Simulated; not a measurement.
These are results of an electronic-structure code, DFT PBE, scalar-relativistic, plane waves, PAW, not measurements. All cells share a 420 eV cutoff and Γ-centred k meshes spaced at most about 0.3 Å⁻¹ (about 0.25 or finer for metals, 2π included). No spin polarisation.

Each guess is relaxed in cell and atoms at zero pressure, on a coarse mesh first where it starts far from rest and then on a converged one. The steps can't lower the symmetry of the start, but it can rise. Energies are static (0 K, no zero-point motion).

Two unrelaxed guesses for ScInS₃:

A.

Space group P4mm (No. 99). a = 4.355 Å, b = 4.355 Å, c = 5.868 Å, α = 90.00°, β = 90.00°, γ = 90.00°
| atom | site | symmetry | x | y | z |
| --- | --- | --- | --- | --- | --- |
| Sc | 1b | 4mm | 0.5000 | 0.5000 | 0.7218 |
| In | 1a | 4mm | 0.0000 | 0.0000 | 0.0108 |
| S | 2c | 2mm. | 0.5000 | 0.0000 | 0.2377 |
| S | 1a | 4mm | 0.0000 | 0.0000 | 0.5923 |

B.

Space group Pm-3m (No. 221). a = 4.884 Å, b = 4.884 Å, c = 4.884 Å, α = 90.00°, β = 90.00°, γ = 90.00°
| atom | site | symmetry | x | y | z |
| --- | --- | --- | --- | --- | --- |
| Sc | 1b | m-3m | 0.5000 | 0.5000 | 0.5000 |
| In | 1a | m-3m | 0.0000 | 0.0000 | 0.0000 |
| S | 3d | 4/mm.m | 0.5000 | 0.0000 | 0.0000 |

Problem. Where do they end, and which end is lower?

Solution. A ends lower, by 0.69 eV/atom. A: P4mm at 22.3 Å³/atom → P4mm at 25.7 Å³/atom; B: Pm-3m at 23.3 Å³/atom → Pm-3m (cubic perovskite type) at 24.1 Å³/atom. Counting S atoms around In and Sc (those within 1.25 times the shortest such distance or 1.15 times the sum of covalent radii, 1.27 where that leaves under three; the shortest distance is added where it exceeds 1.18 times the sum of covalent radii), the end of A has Sc 4, In 5 and the end of B has Sc 12 from 3.5 Å, In 6. End of A. Conventional cell: a = 4.511 Å, c = 6.314 Å. Sc is surrounded by 4 S at 2.59 Å; around In lie 1 S at 2.40 Å and 4 S at 2.59 Å; around S on a site of symmetry 2mm lie 2 Sc at 2.59 Å and 2 In at 2.59 Å; 1 more site not described. End of B. Conventional cell: a = 4.936 Å. Around Sc lie 12 S at 3.49 Å; around In lie 6 S at 2.47 Å; S is surrounded by 2 In at 2.47 Å, 4 Sc at 3.49 Å and 8 S at 3.49 Å.

Ends held by symmetry can be saddle points. Neither end is the lowest form computed: that has space group Pm (No. 6) and lies 129 meV/atom below the better end. Some candidate types were left out of the draw beforehand, so a known form may be missing.
